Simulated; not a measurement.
# MnN (zincblende structure, lowered slightly to I-4m2 when read at 0.01 Å)

Method: PBE, scalar-relativistic; collinear spin; PAW, 420 eV, 12×12×6 k-mesh, Gaussian smearing of 0.05 eV. The datasets are the program's generated set soft_2.

```
CELL_PARAMETERS angstrom
0.00000 2.14468 2.14468
4.31287 2.14468 2.14468
4.31287 4.28935 0.00000
ATOMIC_POSITIONS crystal
Mn 0.00000 0.00000 0.00000
N 0.25000 0.25000 0.00000
Mn 0.00000 0.00000 0.50000
N 0.25000 0.25000 0.50000
```

The cell came from substitution into a structure type; whether the compound takes it is for experiment to say.

Magnetic state: antiferromagnetic, site spin moments Mn 1.36, -1.36 μB.

At this volume the pressure is -0.08 GPa.

The cell has space group I-4m2 (read at 0.01 Å). In it the stress is -0.15, -0.04, -0.04, 0.00, 0.00, 0.00 GPa, so the shape isn't fully relaxed, and the largest force component 0.000 eV/Å. Each change below starts from this cell, without further relaxation. Stress is in GPa, positive in compression, in the order xx, yy, zz, yz, xz, xy; energies are counted from the cell above and are free energies with the smearing's entropy, which match forces and stress in a metal.

Question: What happens when atom 1 (Mn) is moved by 0.12 Å along y?

Answer: The energy changes by 95.8 meV per cell, and the force on it along the shift is -1.611 eV/Å (−F/u = 13.43 eV/Å²). Stress: 0.77, 0.54, 0.86, 0.00, 5.95, 0.00. Spin moments: Mn 1.29, -1.33 μB.
| atom | Fx (eV/Å) | Fy | Fz |
| --- | --- | --- | --- |
| Mn1 | 0.000 | -1.611 | 0.000 |
| N2 | 0.143 | 0.700 | 0.603 |
| Mn3 | 0.000 | 0.211 | 0.000 |
| N4 | -0.143 | 0.700 | -0.603 |
In a harmonic crystal the energy would rise by −½F·u = ½ × 13.43 × 0.12² eV = 96.7 meV, which matches.

Question: One atom was moved along a Cartesian axis, and these forces appeared. Which atom, and about how far?
| atom | Fx (eV/Å) | Fy | Fz |
| --- | --- | --- | --- |
| Mn1 | -0.160 | 0.674 | 0.585 |
| N2 | 0.000 | -1.477 | 0.000 |
| Mn3 | 0.160 | 0.674 | -0.585 |
| N4 | 0.000 | 0.129 | 0.000 |

Answer: Atom 2 (N) is moved by 0.12 Å along y; the energy changes by 89.7 meV per cell.

Question: What stress follows from an engineering strain of 1 % in xz, atoms carried along?

Answer: -0.12, -0.01, -0.01, 0.00, -1.64, 0.00 GPa; the energy changes by 2.0 meV per cell.
```tsv
atom	Fx (eV/Å)	Fy	Fz
Mn1	0.000	0.122	0.000
N2	0.000	-0.122	0.000
Mn3	0.000	0.122	0.000
N4	0.000	-0.122	0.000
```
The change of the stress over the strain gives a clamped-atom stiffness of about 164 GPa for this component.
In a harmonic crystal the energy would rise by V(½Cε² − σ₀ε), with σ₀ the stress of the unstrained cell, = 2.0 meV, which matches.

Question: What stress follows from an engineering strain of -1 % in xz, atoms carried along?

Answer: -0.12, -0.01, -0.01, 0.00, 1.64, 0.00 GPa; the energy changes by 2.0 meV per cell.
| atom | Fx (eV/Å) | Fy | Fz |
| --- | --- | --- | --- |
| Mn1 | 0.000 | -0.122 | 0.000 |
| N2 | 0.000 | 0.122 | 0.000 |
| Mn3 | 0.000 | -0.122 | 0.000 |
| N4 | 0.000 | 0.122 | 0.000 |
The change of the stress over the strain gives a clamped-atom stiffness of about 164 GPa for this component.
In a harmonic crystal the energy would rise by V(½Cε² − σ₀ε), with σ₀ the stress of the unstrained cell, = 2.0 meV, which matches.

The run wasn't fully tested for a lower electronic state. Site moments are of spin, integrated over atomic spheres.

Timing: 5 timed runs behind this (inputs of 4 atoms) needed 43 to 71 s of wall time each (median 45 s), on 2 threads of Arm Neoverse V2. Launch command: `dft run input.yaml --threads 2 --pin off --max-ram 2662MiB --backend cpu --events-out ev --progress --plain --runs-dir out`. The hosts were shared with other jobs. The program was a development build.
